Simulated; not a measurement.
**ZnO: equation of state**

How stiff is ZnO, and at what volume does the pressure vanish? The cell is scaled evenly, atoms carried along, and solved with LAPW, PAW and all-electron datasets made for the crystal.

Method: DFT PBE, scalar-relativistic.

### Step 1. Starting point

Symmetry: F-43m, No. 216, cubic system. Conventional cell: a = 4.629 Å, b = 4.629 Å, c = 4.629 Å, α = 90.00°, β = 90.00°, γ = 90.00°. Zn (site symmetry -43m) is surrounded by 4 O at 2.00 Å. O (site symmetry -43m) is surrounded by 4 Zn at 2.00 Å.

As a file:

```cif
data_structure
_symmetry_space_group_name_H-M 'F-43m'
_symmetry_Int_Tables_number 216
_cell_length_a 4.6290
_cell_length_b 4.6290
_cell_length_c 4.6290
_cell_angle_alpha 90.000
_cell_angle_beta 90.000
_cell_angle_gamma 90.000
_cell_volume 99.19
loop_
_atom_site_label
_atom_site_type_symbol
_atom_site_symmetry_multiplicity
_atom_site_Wyckoff_symbol
_atom_site_fract_x
_atom_site_fract_y
_atom_site_fract_z
_atom_site_occupancy
Zn1 Zn 4 a 0.00000 0.00000 0.00000 1
O1 O 4 c 0.25000 0.25000 0.25000 1
```

The file gives the conventional cell by its symmetry; the runs use the cell typed in the input.

The cell is a deposited one (Crystallography Open Database entry 1537875); the temperature and pressure of the measurement aren't taken into account, and nothing was relaxed.

Atoms are numbered in the order of the input: Zn1, O2.

### Step 2. Volume × 0.96, LAPW

Contents of input.yaml:

```yaml
crystal:
  lattice:
    - [0.0, 2.2832191384, 2.2832191384]
    - [2.2832191384, 0.0, 2.2832191384]
    - [2.2832191384, 2.2832191384, 0.0]
  atoms:
    - { symbol: Zn, position: [0.0, 0.0, 0.0] }
    - { symbol: O, position: [0.75, 0.75, 0.75] }
kpoints:
  mp_grid: { grid: [9, 9, 9] }
scf:
  occupations: { method: fermi_dirac, width: 0.02 }
hamiltonian:
  xc: pbe
  pseudopotentials: { kind: all_electron, lapw: { basis_error: 0.0005 } }
output:
  forces: true
  stress: true
  eigenvalues: true
```

Output, shortened:

```text
LAPW: plane waves up to 10.995 Å⁻¹, error target 5.0e-4 eV per atom; small_component_spin mean_spin; O in spheres of 0.890 Å, 8 of its electrons in bands, Dirac shells []; Zn in spheres of 1.088 Å, 20 of its electrons in bands, Dirac shells []
[...]
Pseudopotentials: kind: all_electron
Pseudopotential: Zn, LAPW, valence charge 20, Koelling and Harmon's equation, gaussian nucleus
Pseudopotential: O, LAPW, valence charge 8, Koelling and Harmon's equation, gaussian nucleus
Functional definition: PBE
[...]
Crystal: 2 atoms, lattice volume = 23.805 Å³
Basis set: ecut = 460.6136001994453 eV, 531 PW (Γ), exchange–correlation at level 2
Bands: 18, of which v1, the nominal top of the filled ones, is band 14 counted from 1 (13 counted from 0)
Symmetry: 24 space group operations
Space group: F-43m (ITA 216), of the structure as read, at distance tolerance 2.9e-5 Å
k-points: 35 of 729 (time reversal used)
[...]
SCF iter   1: F=—  HF=-50923.375786 eV  |F-HF|=—  |Δ(HF+E_count)|=         —  Δρ=1.12e-1  dr2=3.65e0  ethr=1.30e-2  ⟨swp⟩=2.0  Hψ=3979  notcnv=0
[...]
the basis was enlarged: its passes take 366.3 KiB over the memory plan, 1 of 1 planned eigensolver slots
[...]
SCF iter   8: F=-50921.760549 eV  HF=-50921.760549 eV  |F-HF|=6.69e-10  |Δ(HF+E_count)|=   5.33e-7  Δρ=8.38e-6  dr2=2.17e-8  ethr=7.77e-9  ⟨swp⟩=2.4  Hψ=1763  notcnv=0
[...]
SCF converged after 8 iterations
Free energy (F): -50921.760549 eV
[...]
E sigma→0 (E₀):  -50921.760549 eV
Fermi energy:    9.422381 eV
[...]
--- Forces (eV/Å), atoms counted from 1 ---
  atom   1  Zn     0.00000000    -0.00000000    -0.00000000
  atom   2  O     -0.00000000     0.00000000    -0.00000000
[...]
--- Stress (GPa, compression-positive) ---
        4.602184       0.000000      -0.000000
        0.000000       4.602184       0.000000
       -0.000000       0.000000       4.602184
  P = ⅓ Tr σ = 4.6022 GPa (46.022 kbar)
--- Band table (eV; the first three rows and the last of 35) ---
  k-point 0: bands = ["-495.8381", "-114.3955", "-68.5836", "-68.5836", "-68.5836", "-8.9909", "3.3010", "3.3010", "3.3010", "4.5905", "4.5905", "9.0597", "9.0597", "9.0597", "9.7618", "22.5114", "22.5114", "22.5114"]
[...]
```

It took 14 s on 1 thread, shared host.

This run gives: pressure 4.60 GPa; gap on the k mesh 0.70 eV (an odd mesh misses the zone boundary).

### Step 3. Volume × 0.96, PAW

input.yaml, as its differences from that of step 2:

```diff
@@ -14,3 +14,3 @@
   xc: pbe
-  pseudopotentials: { kind: all_electron, lapw: { basis_error: 0.0005 } }
+  pseudopotentials: { kind: paw }
 output:
@@ -19 +19,2 @@
   eigenvalues: true
+  efg: { contact_densities: true }
```

Output, shortened:

```text
[...]
Pseudopotentials: kind: paw
Pseudopotential: Zn, paw, valence charge 12, recommended cutoff 420 eV (normal)
Pseudopotential: O, paw, valence charge 6, recommended cutoff 420 eV (normal)
[... 1 set-up line as earlier in the session ...]
[...]
Crystal: 2 atoms, lattice volume = 23.805 Å³
Basis set: ecut = 420 eV, 459 PW (Γ), exchange–correlation on 48×48×48 points (8 copies of the dense FFT grid, shifted against one another)
Bands: 13, of which v1, the nominal top of the filled ones, is band 9 counted from 1 (8 counted from 0)
[... 2 set-up lines as earlier in the session ...]
k-points: 35 of 729 (time reversal used)
[...]
SCF iter   1: F=—  HF=-3886.819707 eV  |F-HF|=—  |Δ(HF+E_count)|=         —  Δρ=5.90e-4  dr2=2.27e-5  ethr=1.77e-3  ⟨swp⟩=5.1  Hψ=2451  notcnv=0
[...]
Fermi energy:    7.575193 eV
[...]
--- Forces (eV/Å), atoms counted from 1 ---
  atom   1  Zn    -0.00000000    -0.00000000    -0.00000000
  atom   2  O     -0.00000000     0.00000000     0.00000000
[...]
--- Stress (GPa, compression-positive) ---
        4.694952      -0.000000      -0.000000
       -0.000000       4.694952       0.000000
       -0.000000       0.000000       4.694952
  P = ⅓ Tr σ = 4.6950 GPa (46.950 kbar)
--- PAW observables at the nuclei: V_zz in 10²¹ V/m², potentials from the cell's mean, atoms counted from 1 ---
  atom   1  Zn V_zz =    +0.000000   η = 0.0000   by run symmetry: forbidden
            electrostatic potential = -3944.943487 V   contact ρ = 166591.832179 e/Å³
  atom   2  O  V_zz =    -0.000000   η = 0.0000   by run symmetry: forbidden
            electrostatic potential = -623.824474 V   contact ρ = 2156.886144 e/Å³
--- Band table (eV; the first three rows and the last of 35) ---
  k-point 0: bands = ["-10.8446", "1.4669", "1.4669", "1.4669", "2.7652", "2.7652", "7.2208", "7.2208", "7.2208", "7.9065", "20.6659", "20.6659", "20.6659"]
[...]
```

It took 2.2 s on 1 thread, shared host.

This run gives: pressure 4.69 GPa; gap on the k mesh 0.69 eV (an odd mesh misses the zone boundary).

### Step 4. Volume × 0.96, crystal datasets

input.yaml, as its differences from that of step 3:

```diff
@@ -14,3 +14,3 @@
   xc: pbe
-  pseudopotentials: { kind: paw }
+  pseudopotentials: { kind: all_electron, datasets: crystal }
 output:
```

Output, shortened:

```text
[...]
[... 1 set-up line as earlier in the session ...]
Pseudopotential: Zn, paw, valence charge 20, recommended cutoff 460 eV (normal), Koelling and Harmon's equation, gaussian nucleus
Pseudopotential: O, paw, valence charge 6, recommended cutoff 460 eV (normal), Koelling and Harmon's equation, gaussian nucleus
[... 1 set-up line as earlier in the session ...]
[...]
Crystal: 2 atoms, lattice volume = 23.805 Å³
Basis set: ecut = 460 eV, 531 PW (Γ), exchange–correlation on 48×48×48 points (8 copies of the dense FFT grid, shifted against one another)
Bands: 13, of which v1, the nominal top of the filled ones, is band 9 counted from 1 (8 counted from 0)
[... 2 set-up lines as earlier in the session ...]
k-points: 35 of 729 (time reversal used)
[...]
  atom   1  Zn    -0.00000000    -0.00000000    -0.00000000
  atom   2  O     -0.00000000     0.00000000    -0.00000000
[...]
--- Stress (GPa, compression-positive) ---
        4.600891       0.000000      -0.000000
        0.000000       4.600891       0.000000
       -0.000000       0.000000       4.600891
  P = ⅓ Tr σ = 4.6009 GPa (46.009 kbar)
  It holds what live shells' own plane waves past their cutoff add
--- PAW observables at the nuclei: V_zz in 10²¹ V/m², potentials from the cell's mean, atoms counted from 1 ---
  atom   1  Zn V_zz =    +0.000000   η = 0.0000   by run symmetry: forbidden
            electrostatic potential = -3944.681040 V   contact ρ = 166663.096002 e/Å³
  atom   2  O  V_zz =    +0.000000   η = 0.0000   by run symmetry: forbidden
            electrostatic potential = -623.877305 V   contact ρ = 2157.397833 e/Å³
--- Band table (eV; the first three rows and the last of 35) ---
  k-point 0: bands = ["-8.9908", "3.3011", "3.3011", "3.3011", "4.5905", "4.5905", "9.0599", "9.0599", "9.0599", "9.7620", "22.5114"]
[...]
```

It took 6.7 s on 1 thread, shared host.

This run gives: pressure 4.60 GPa; gap on the k mesh 0.70 eV (an odd mesh misses the zone boundary).

### Step 5. Volume × 0.98, LAPW

Contents of input.yaml:

```yaml
crystal:
  lattice:
    - [0.0, 2.2989659749, 2.2989659749]
    - [2.2989659749, 0.0, 2.2989659749]
    - [2.2989659749, 2.2989659749, 0.0]
  atoms:
    - { symbol: Zn, position: [0.0, 0.0, 0.0] }
    - { symbol: O, position: [0.75, 0.75, 0.75] }
kpoints:
  mp_grid: { grid: [9, 9, 9] }
scf:
  occupations: { method: fermi_dirac, width: 0.02 }
hamiltonian:
  xc: pbe
  pseudopotentials: { kind: all_electron, lapw: { basis_error: 0.0005 } }
output:
  forces: true
  stress: true
  eigenvalues: true
```

Output, shortened:

```text
LAPW: plane waves up to 10.914 Å⁻¹, error target 5.0e-4 eV per atom; small_component_spin mean_spin; O in spheres of 0.896 Å, 8 of its electrons in bands, Dirac shells []; Zn in spheres of 1.095 Å, 20 of its electrons in bands, Dirac shells []
[...]
[... 4 set-up lines as earlier in the session ...]
[...]
Crystal: 2 atoms, lattice volume = 24.301 Å³
Basis set: ecut = 453.85353179857646 eV, 531 PW (Γ), exchange–correlation at level 2
Bands: 18, of which v1, the nominal top of the filled ones, is band 14 counted from 1 (13 counted from 0)
[... 2 set-up lines as earlier in the session ...]
[...]
SCF iter   8: F=-50921.770151 eV  HF=-50921.770151 eV  |F-HF|=1.68e-9  |Δ(HF+E_count)|=   5.61e-7  Δρ=7.98e-6  dr2=2.03e-8  ethr=7.58e-9  ⟨swp⟩=2.6  Hψ=1770  notcnv=0
[...]
SCF converged after 8 iterations
Free energy (F): -50921.770151 eV
[...]
E sigma→0 (E₀):  -50921.770151 eV
Fermi energy:    9.064919 eV
[...]
--- Forces (eV/Å), atoms counted from 1 ---
  atom   1  Zn     0.00000000    -0.00000000     0.00000000
  atom   2  O     -0.00000000     0.00000000     0.00000000
[...]
--- Stress (GPa, compression-positive) ---
        1.659139       0.000000      -0.000000
        0.000000       1.659139       0.000000
       -0.000000       0.000000       1.659139
  P = ⅓ Tr σ = 1.6591 GPa (16.591 kbar)
--- Band table (eV; the first three rows and the last of 35) ---
  k-point 0: bands = ["-496.1440", "-114.7135", "-68.9011", "-68.9011", "-68.9011", "-9.1718", "3.0546", "3.0546", "3.0546", "4.2781", "4.2781", "8.7167", "8.7167", "8.7167", "9.3898", "22.0481", "22.0481", "22.0481"]
[...]
```

Run time: 13 s. Hardware: 1 thread, shared host.

Read from it: pressure 1.66 GPa; gap on the k mesh 0.67 eV (an odd mesh misses the zone boundary).

### Step 6. Volume × 0.98, PAW

input.yaml, as its differences from that of step 5:

```diff
@@ -14,3 +14,3 @@
   xc: pbe
-  pseudopotentials: { kind: all_electron, lapw: { basis_error: 0.0005 } }
+  pseudopotentials: { kind: paw }
 output:
@@ -19 +19,2 @@
   eigenvalues: true
+  efg: { contact_densities: true }
```

Output, shortened:

```text
[...]
[... 4 set-up lines as earlier in the session ...]
[...]
Crystal: 2 atoms, lattice volume = 24.301 Å³
Basis set: ecut = 420 eV, 531 PW (Γ), exchange–correlation on 48×48×48 points (8 copies of the dense FFT grid, shifted against one another)
Bands: 13, of which v1, the nominal top of the filled ones, is band 9 counted from 1 (8 counted from 0)
[... 2 set-up lines as earlier in the session ...]
k-points: 35 of 729 (time reversal used)
[...]
SCF iter   1: F=—  HF=-3886.829470 eV  |F-HF|=—  |Δ(HF+E_count)|=         —  Δρ=5.57e-4  dr2=1.59e-5  ethr=1.77e-3  ⟨swp⟩=5.2  Hψ=2501  notcnv=0
[...]
Fermi energy:    7.253947 eV
[...]
--- Forces (eV/Å), atoms counted from 1 ---
  atom   1  Zn    -0.00000000     0.00000000    -0.00000000
  atom   2  O     -0.00000000     0.00000000     0.00000000
[...]
--- Stress (GPa, compression-positive) ---
        1.751815      -0.000000      -0.000000
       -0.000000       1.751815       0.000000
       -0.000000       0.000000       1.751815
  P = ⅓ Tr σ = 1.7518 GPa (17.518 kbar)
--- PAW observables at the nuclei: V_zz in 10²¹ V/m², potentials from the cell's mean, atoms counted from 1 ---
  atom   1  Zn V_zz =    -0.000000   η = 0.0000   by run symmetry: forbidden
            electrostatic potential = -3944.601933 V   contact ρ = 166591.513621 e/Å³
  atom   2  O  V_zz =    +0.000000   η = 0.0000   by run symmetry: forbidden
            electrostatic potential = -623.521785 V   contact ρ = 2157.052266 e/Å³
--- Band table (eV; the first three rows and the last of 35) ---
  k-point 0: bands = ["-10.9881", "1.2567", "1.2567", "1.2567", "2.4892", "2.4892", "6.9126", "6.9126", "6.9126", "7.5719", "20.2393", "20.2393", "20.2393"]
[...]
```

Wall time 2.1 s (1 thread, shared host).

This run gives: pressure 1.75 GPa; gap on the k mesh 0.66 eV (an odd mesh misses the zone boundary).

[end of part 1 of 2]
